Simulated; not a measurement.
MgF₂ (fluorite): gap against strain (epitaxial in the xy plane)

Fluorite MgF₂, relaxed with r2SCAN in a plane-wave code, then strained (epitaxial in the xy plane; changes of length per length, axes as in the cell below) with the atoms relaxed again within the symmetry that is left. It is cubic, Fm-3m (No. 225); conventional cell a = 4.923 Å, 9.94 Å³ an atom. Mg is surrounded by 8 F at 2.13 Å; F is surrounded by 4 Mg at 2.13 Å. Spin-unpolarised throughout. Whether this structure exists isn't addressed.

```
Mg F
1.0
     0.00000    2.46134    2.46134
     2.46134    0.00000    2.46134
     2.46134    2.46134    0.00000
Mg F
1 2
Direct
  0.00000 0.00000 0.00000
  0.25000 0.25000 0.25000
  0.75000 0.75000 0.75000
```

Gaps are the least over each mesh (PBE 10×10×10, r2SCAN 10×10×10, HSE06 6×6×6 when unstrained) and the special points, which keep their unstrained names; stress is the change from the unstrained cell, compression positive.

```tsv
strain (%)	free normal strain (%)	gap, PBE (eV)	gap, r2SCAN (eV)	gap, HSE06 (eV)	edges, HSE06	in-plane stress, r2SCAN (GPa)	energy rise, r2SCAN (meV/atom)
0.0	0.00	6.496	7.339	8.705	X → Γ	0.00	0.0
+2.62	-0.44	6.004	6.842	8.194	X → Γ	-7.57	13.0
+4.52	-0.68	5.648	6.482	7.823	(0.495, -1/2, -0.005) → Γ	-12.01	36.9
```

**Question.** Estimate the row for a strain of +2.5 %.

**Answer.**
```tsv
strain (%)	free normal strain (%)	gap, PBE (eV)	gap, r2SCAN (eV)	gap, HSE06 (eV)	edges, HSE06	in-plane stress, r2SCAN (GPa)	energy rise, r2SCAN (meV/atom)
+2.5	-0.42	6.026	6.865	8.217	X → Γ	-7.26	11.8
```

Where an edge lies off the special points, it is a point of the mesh or the k point where a search put PBE's edge or least direct gap, reused for the other functionals, whose own edges may lie a little apart.

Coordinates of k points refer to the reciprocal vectors of the primitive cell of the runs.

The meshes of the hybrids are coarse, so their gaps aren't converged to the digits shown.

Wall times with 3 atoms in the input: PBE single point (4 runs), 0.58 to 1 s each; r2SCAN single point (4 runs), 1.3 to 2.1 s each; HSE06 single point (4 runs), 10 to 14 s each. They ran on 4 threads of Arm Neoverse V1 or Intel Xeon 6975P-C (Granite Rapids). Launch command of the longest: `dft run input.yaml --threads 4 --pin off --max-ram 3686MiB --backend cpu --events-out ev --progress --plain --runs-dir out`. The times give a sense of scale, and aren't a controlled comparison. The hosts were shared, so the times are rough. The program was a development build.
